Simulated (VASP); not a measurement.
# TiTe2 in VASP: notebook, part 2 of 2

VASP 6.6.1. The steps go on from the part before.

**3. Single point, PBE+D3(BJ) (upper layer slid by (0/6, 1/6) of the cell)**

The input, INCAR:

```
ALGO = Fast ; DIPOL = 0.5 0.5 0.403
EDIFF = 1E-6 ; ENCUT = 520
GGA = PE ; IDIPOL = 3
ISIF = 2 ; ISMEAR = 0
IVDW = 12 ; LASPH = True
LCHARG = False ; LDIPOL = True
LREAL = False ; LWAVE = False
NBANDS = 33 ; NELM = 80
PREC = Accurate ; SIGMA = 0.05
```

The input, KPOINTS:

```
k-points
0
Gamma
  9 9 1
```

The input, POSCAR:

```
TiTe2
1.0
    3.6870851376      0.0000000000      0.0000000000
   -1.8435425688      3.1931093951      0.0000000000
    0.0000000000      0.0000000000     24.6676248448
Ti Te
2 4
Direct
    0.0000000000      0.0000000000      0.2550673707
    0.6666666667      1.5000000000      0.5515617624
    0.3333333333      0.6666666667      0.3277093953
    0.3333333333      0.6666666667      0.1824253461
    0.3333333333      0.8333333333      0.6242037870
    0.3333333333      0.8333333333      0.4789197378
```

Potentials or basis: VASP PAW PBE potentials, release 64 (Ti_sv, Te).

Command:

```bash
$ cat potpaw_PBE.64/Ti_sv/POTCAR potpaw_PBE.64/Te/POTCAR > POTCAR
$ mpirun -np 1 vasp_std > vasp.out
```

OUTCAR:

```text
EDIFF = 1E-6
   ENCUT = 520
   GGA = PE
   ISIF = 2
   ISMEAR = 0
   IVDW = 12
   LASPH = True
   LREAL = False
   NELM = 80
   PREC = Accurate
 IVDW          = 12

 ion  position               nearest neighbor table
   1  0.000  0.000  0.255-   3 2.78   4 2.78   3 2.78   4 2.78   3 2.78   4 2.78
   2  0.667  0.500  0.552-   5 2.78   6 2.78   5 2.78   6 2.78   5 2.78   6 2.78
   3  0.333  0.667  0.328-   1 2.78   1 2.78   1 2.78   4 3.58
   4  0.333  0.667  0.182-   1 2.78   1 2.78   1 2.78   3 3.58
   5  0.333  0.833  0.624-   2 2.78   2 2.78   2 2.78   6 3.58
   6  0.333  0.833  0.479-   2 2.78   2 2.78   2 2.78   5 3.58

  LATTYP: Found a hexagonal cell.
 ALAT       =     3.6870851376
 C/A-ratio  =     6.6902780718

  Lattice vectors:

 A1 = (   3.6870851376,   0.0000000000,   0.0000000000)
 A2 = (  -1.8435425688,   3.1931093951,   0.0000000000)
 A3 = (   0.0000000000,   0.0000000000,  24.6676248448)

Analysis of symmetry for initial positions (statically):
=====================================================================
 Subroutine PRICEL returns:
 Original cell was already a primitive cell.

 Routine SETGRP: Setting up the symmetry group for a
 hexagonal supercell.

 Subroutine GETGRP returns: Found  2 space group operations
 (whereof  1 operations were pure point group operations)
 out of a pool of 24 trial point group operations.

The static configuration has the point symmetry C_1 .
 The point group associated with its full space group is S_2 .

Analysis of symmetry for dynamics (positions and initial velocities):
=====================================================================
 Subroutine PRICEL returns:
 Original cell was already a primitive cell.

 Routine SETGRP: Setting up the symmetry group for a
 hexagonal supercell.

 Subroutine GETGRP returns: Found  2 space group operations
 (whereof  1 operations were pure point group operations)
 out of a pool of 24 trial point group operations.

The dynamic configuration has the point symmetry C_1 .
 The point group associated with its full space group is S_2 .

 Subroutine INISYM returns: Found  2 space group operations
 (whereof  1 operations are pure point group operations),
 and found     1 'primitive' translations

----------------------------------------------------------------------------------------

                                     Primitive cell

  volume of cell :     290.4185

  direct lattice vectors                    reciprocal lattice vectors
     3.687085138  0.000000000  0.000000000     0.271216954  0.156587181  0.000000000
    -1.843542569  3.193109395  0.000000000     0.000000000  0.313174363  0.000000000
     0.000000000  0.000000000 24.667624845     0.000000000  0.000000000  0.040538966

  length of vectors
     3.687085138  3.687085138 24.667624845     0.313174363  0.313174363  0.040538966

  position of ions in fractional coordinates (direct lattice)
     0.000000000  0.000000000  0.255067371
     0.666666667  0.500000000  0.551561762
     0.333333333  0.666666667  0.327709395
     0.333333333  0.666666667  0.182425346
     0.333333333  0.833333333  0.624203787
     0.333333333  0.833333333  0.478919738

  ion indices of the primitive-cell ions
[... 62 lines left out ...]
   number of dos      NEDOS =    301   number of ions     NIONS =      6
   total plane-waves  NPLWV = 150528
   dimension x,y,z NGX =    28 NGY =   28 NGZ =  192
   dimension x,y,z NGXF=    56 NGYF=   56 NGZF=  384
   ions per type =               2   4
   NGX,Y,Z   is equivalent  to a cutoff of  12.62, 12.62, 12.94 a.u.
   NGXF,Y,Z  is equivalent  to a cutoff of  25.25, 25.25, 25.88 a.u.
 SYSTEM =  unknown system
   PREC   = accura    normal or accurate (medium, high low for compatibility)
   ISTART =      0    job   : 0-new  1-cont  2-samecut
   ICHARG =      2    charge: 1-file 2-atom 10-const
   ISPIN  =      1    spin polarized calculation?
   LNONCOLLINEAR =      F non collinear calculations
   LSORBIT =      F    spin-orbit coupling
   LASPH  =      T    aspherical Exc in radial PAW
   ENCUT  =  520.0 eV  38.22 Ry    6.18 a.u.   6.86  6.86 45.87*2*pi/ulx,y,z
   NELM   =     80;   NELMIN=  2; NELMDL= -5     # of ELM steps
   EDIFF  = 0.1E-05   stopping-criterion for ELM
   LREAL  =      F    real-space projection
   EDIFFG = 0.1E-04   stopping-criterion for IOM
   NSW    =      0    number of steps for IOM
   IBRION =     -1    ionic relax: 0-MD 1-quasi-New 2-CG
   NFREE  =      0    steps in history (QN), initial steepest desc. (CG)
   ISIF   =      2    stress and relaxation
   ISYM   =      2    0-nonsym 1-usesym 2-fastsym
   POTIM  = 0.5000    time-step for ionic-motion
   TEBEG  =    0.0;   TEEND  =   0.0 temperature during run
   PSTRESS=    0.0 pullay stress
   NELECT =      48.0000    total number of electrons
   NUPDOWN=      -1.0000    fix difference up-down
   EMIN   =  10.00;   EMAX   =-10.00  energy-range for DOS
   EFERMI =   0.00;   METHOD = LEGACY
   ISMEAR =     0;   SIGMA  =   0.05  broadening in eV -4-tet -1-fermi 0-gaus
   EFERMI_NEDOS =   21; number of points for ismear=-14 and -15
   IALGO  =     68    algorithm
   IMIX   =      4    mixing-type and parameters
     AMIX     =   0.40;   BMIX     =  1.00
     AMIX_MAG =   1.60;   BMIX_MAG =  1.00
  volume/ion in A,a.u.               =      48.40       326.64
  Fermi-wavevector in a.u.,A,eV,Ry     =   0.898422  1.697772 10.982112  0.807162
  Thomas-Fermi vector in A             =   2.021129
   LORBIT       =      0    0 simple, 1 ext, 2 COOP (PROOUT), +10 PAW based schemes
   GGA     = PE    functional components
   LHFCALC =     F    Hartree Fock is set to
   AEXX    =    0.0000 exact exchange contribution
   IVDW    =    12    specifies the selected vdW correction
   LEPSILON=     F    determine dielectric tensor
   LRPA    =     F    only Hartree local field effects (RPA)
 non-spin polarized calculation
 RMM-DIIS sequential band-by-band and
 Gauss-broadening in eV      SIGMA  =   0.05
  energy-cutoff  :      520.00
  volume of cell :      290.42
 maximum number of plane-waves:      7858
   NGX = 13   NGY = 13   NGZ = 91

 dipolmoment           0.000000      0.000000      0.000030 electrons x Angstroem

 number of electron      48.0000007 magnetization

 dipolmoment           0.000000      0.000000     -0.000004 electrons x Angstroem

 Free energy of the ion-electron system (eV)
  ---------------------------------------------------
  ext. energy  EPLUGINS =         0.00000000
  ---------------------------------------------------
  free energy    TOTEN  =       -31.69659119 eV

  energy without entropy =      -31.69351362  energy(sigma->0) =      -31.69505240

 E-fermi :   1.2971     XC(G=0):  -5.9561

 val. band max:        1.2943148210   @ k =   0.0000   0.0000   0.0000
 cond. band min:       1.3135170530   @ k =  -0.4444   0.4444   0.0000
 fundamental gap:      0.0192022321
 Fermi energy:         1.2971098167

 k-point     1 :       0.0000    0.0000    0.0000
  band No.  band energies     occupation
      1     -55.7908      2.00000
      2     -55.7907      2.00000
      3     -32.0853      2.00000
      4     -32.0852      2.00000
      5     -32.0765      2.00000
      6     -32.0764      2.00000
[... 853 lines left out ...]
     32       3.9861      0.00000
     33       4.6453      0.00000

 [... further k-points ...]

------------------------ aborting loop because EDIFF is reached ----------------------------------------

 vacuum level on the upper side and lower side of the slab       (xc-potential included)        -0.118        -0.117

 Edisp (eV)   -2.42731

 E8    (eV) :    -1.1527

  FORCE on cell =-STRESS in cart. coord.  units (eV):
  Direction    XX          YY          ZZ          XY          YZ          ZX
  --------------------------------------------------------------------------------------
  -------------------------------------------------------------------------------------
  Total      -0.28128    -0.23617    -0.24599    -0.00756     0.11157    -0.06061
  in kB      -1.55175    -1.30289    -1.35705    -0.04169     0.61550    -0.33435
  external pressure =       -1.40 kB  Pullay stress =        0.00 kB

 VOLUME and BASIS-vectors are now :
 -----------------------------------------------------------------------------
  energy-cutoff  :      520.00
  volume of cell :      290.42
      direct lattice vectors                 reciprocal lattice vectors
     3.687085138  0.000000000  0.000000000     0.271216954  0.156587181  0.000000000
    -1.843542569  3.193109395  0.000000000     0.000000000  0.313174363  0.000000000
     0.000000000  0.000000000 24.667624845     0.000000000  0.000000000  0.040538966

 POSITION                                       TOTAL-FORCE (eV/Angst)
 -----------------------------------------------------------------------------------
      0.00000      0.00000      6.29191         0.007871     -0.013607      0.118443
      1.53629      1.59655     13.60572        -0.007871      0.013607     -0.118443
     -0.00000      2.12874      8.08381         0.022480     -0.045057     -0.053590
     -0.00000      2.12874      4.50000        -0.007214      0.014216     -0.044531
     -0.30726      2.66092     15.39762         0.007214     -0.014216      0.044531
     -0.30726      2.66092     11.81381        -0.022480      0.045057      0.053590
 -----------------------------------------------------------------------------------
    total drift:                                0.000007      0.000004     -0.000206

  FREE ENERGIE OF THE ION-ELECTRON SYSTEM (eV)
  ---------------------------------------------------
  free  energy   TOTEN  =       -34.1239026613 eV

  energy  without entropy=      -34.1208250852  energy(sigma->0) =      -34.12236387

 vacuum level on the upper side and lower side of the slab         6.405         6.407
```

Wall time 24 min (1 thread of Intel Xeon 6975P-C (Granite Rapids), shared host); peak memory 0.61 GiB.

What came out:

| Item | Value |
| --- | --- |
| Free energy | -34.1239 eV |
| Largest force | 0.119 eV/Å |
| Band gap on the k mesh | 0.02 eV, indirect (least direct gap 0.34 eV) |
| Dispersion energy per atom | -0.405 eV |

Forces in eV/Å, atoms in the order of the input:
```
Ti   0.008 -0.014  0.118
Ti  -0.008  0.014 -0.118
Te   0.022 -0.045 -0.054
Te  -0.007  0.014 -0.045
Te   0.007 -0.014  0.045
Te  -0.022  0.045  0.054
```

Levels at points of the mesh, in eV from the valence-band top:
```csv
k point,band 21,band 22,band 23,band 24,band 25,band 26,band 27,band 28
"(0.00, 0.00, 0.00)",-0.02,-0.01,0.00,0.00,0.66,1.00,2.80,2.83
```

Caveat: spin-orbit coupling is left out, which moves the levels of the heavy elements.
